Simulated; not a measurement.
MgSe in the zincblende structure (r2SCAN geometry), in the program:

```
Mg Se
1.0
     0.00000    2.97354    2.97354
     2.97354    0.00000    2.97354
     2.97354    2.97354    0.00000
Mg Se
1 1
Direct
  0.00000 0.00000 0.00000
  0.25000 0.25000 0.25000
```

G0W0@PBE with 288 empty bands, a screening cutoff of 180 eV and a 6×6×6 mesh (PAW, contour deformation) gives 4.137 eV over the mesh points, from a PBE gap of 2.646 eV; it sums over 301 bands with 283 plane waves in the screening and a wave cutoff of 420 eV. G0W0 values are finite-basis, finite-mesh values. No spin polarisation. The prototype was imposed, so other structures may be more stable.

**Question.** Estimate the gap with potentials of the kind norm-conserving.

**Answer.** 4.109 eV (-0.028 eV), from a Kohn-Sham gap of 2.639 eV.

**Question.** Estimate the gap with frequency model Godby-Needs pole.

**Answer.** 4.144 eV (+0.007 eV), from a Kohn-Sham gap of 2.646 eV.

**Question.** Estimate the gap with mesh 8×8×8, empty bands 85, screening cutoff 80 eV.

**Answer.** 3.995 eV (-0.142 eV), from a Kohn-Sham gap of 2.647 eV.

Spin-orbit coupling is left out.

Timing: 4 timed runs behind this (inputs of 2 atoms) took 28 to 69 s of wall time each, on one NVIDIA H100 GPU, with 2 threads of AMD EPYC 7R13 (Zen 3). The hosts were shared with other jobs. The program was a development build.
